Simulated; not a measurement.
# Could CaBeNCl exist in this structure?

Plane-wave DFT with scalar-relativistic PAW potentials. The crystal relaxes under PBE to R3m with a = 3.237 Å, c = 19.814 Å, 14.99 Å³/atom. No spin polarisation. The structure is a made-up candidate, not known to be the stable one.

```cif
data_structure
_symmetry_space_group_name_H-M 'R3m:H'
_symmetry_Int_Tables_number 160
_cell_length_a 3.2373
_cell_length_b 3.2373
_cell_length_c 19.8139
_cell_angle_alpha 90.000
_cell_angle_beta 90.000
_cell_angle_gamma 120.000
_cell_volume 179.83
loop_
_atom_site_label
_atom_site_type_symbol
_atom_site_symmetry_multiplicity
_atom_site_Wyckoff_symbol
_atom_site_fract_x
_atom_site_fract_y
_atom_site_fract_z
_atom_site_occupancy
Ca1 Ca 3 a 0.66667 0.33333 0.10359 1
Be1 Be 3 a 0.00000 0.00000 0.20499 1
N1 N 3 a 0.33333 0.66667 0.18310 1
Cl1 Cl 3 a 0.00000 0.00000 0.00833 1
```

Task: Test it against the elements, against displacements at the zone centre and against strain.

Result:
- Energy over the elements: -1.004 eV/atom (PBE, standard states in the same functional, gases uncorrected)
- Optical modes at Γ: all 9 real, 155 to 632 cm⁻¹ (PBE, without the LO-TO term)
- Least eigenvalue of the elastic tensor: -5 GPa (PBE)

It fails: a homogeneous strain lowers the energy. As a saddle point it would distort to lower symmetry at 0 K, though thermal motion sometimes holds such a structure on average at high temperature.

Timing: 7 timed runs behind this took 4 s to 14 min of wall time each (median 5.9 s), on one thread (processor not recorded). For example: PBE cell relaxation (4 atoms), 47 s; PBE phonon run, 9.2 min; PBE elastic-constant run (4 atoms), 14 min. The times give a sense of scale, and aren't a controlled comparison. The program was a development build.
